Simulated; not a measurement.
GeF2 as a 1T monolayer was relaxed with 5 functionals, cell and atoms free, the symmetry of the start kept (meshes: PBE 12×12×1, r2SCAN 12×12×1, PBEsol 12×12×1, LDA 12×12×1, HSE06 6×6×1). All values are calculated for a non-magnetic cell, which may be hypothetical.

The PBEsol result:
```cif
data_structure
_symmetry_space_group_name_H-M 'P 1'
_symmetry_Int_Tables_number 1
_cell_length_a 3.5380
_cell_length_b 3.5380
_cell_length_c 27.7333
_cell_angle_alpha 90.000
_cell_angle_beta 90.000
_cell_angle_gamma 120.000
_cell_volume 300.63
loop_
_atom_site_label
_atom_site_type_symbol
_atom_site_fract_x
_atom_site_fract_y
_atom_site_fract_z
_atom_site_occupancy
Ge1 Ge 0.00000 0.00000 0.32452 1
F1 F 0.33333 0.66667 0.35949 1
F2 F 0.66667 0.33333 0.28955 1
```
Periodic in the plane only; c spans the vacuum.

The sheet's in-plane cell has a = 3.538 Å, b = 3.538 Å (γ = 120.0°), and its outermost atoms lie 1.94 Å apart along the normal. Ge is surrounded by 6 F at 2.26 Å; F is surrounded by 3 Ge at 2.26 Å.

Q: How does the cell change with HSE06?

A: a = 3.586 Å; the area differs by +2.8 % from PBEsol's. Ge has 6 F at 2.27 Å; F has 3 Ge at 2.27 Å.

Q: How does the cell change with r2SCAN?

A: a = 3.570 Å; the area differs by +1.8 % from PBEsol's. Around Ge lie 6 F at 2.27 Å; around F lie 3 Ge at 2.27 Å.

Q: Held at the r2SCAN cell, what mean stress do LDA and PBE find, and does its sign point to their own minimum?

A: Yes. LDA -1.93 N/m, and its relaxed area is -3.6 % from r2SCAN's; PBE +1.14 N/m, and its relaxed area is +1.3 % from r2SCAN's. Compression counts positive, so a positive stress asks for a larger cell.

Timing: 7 timed runs behind this (inputs of 3 atoms) took 2.8 s to 2.6 min of wall time each (median 35 s), on 2 threads of AMD EPYC 7R13 (Zen 3), plus one NVIDIA H100 GPU for 5 of the runs. Of these: LDA single point, 2.8 s on 2 threads; r2SCAN relaxation, 20 s on one NVIDIA H100 GPU, with 2 threads; LDA relaxation, 44 s on one NVIDIA H100 GPU, with 2 threads; PBE relaxation, 2.6 min on one NVIDIA H100 GPU, with 2 threads. Each time covers all that its run computed. The hosts were shared, and the program was a development build.
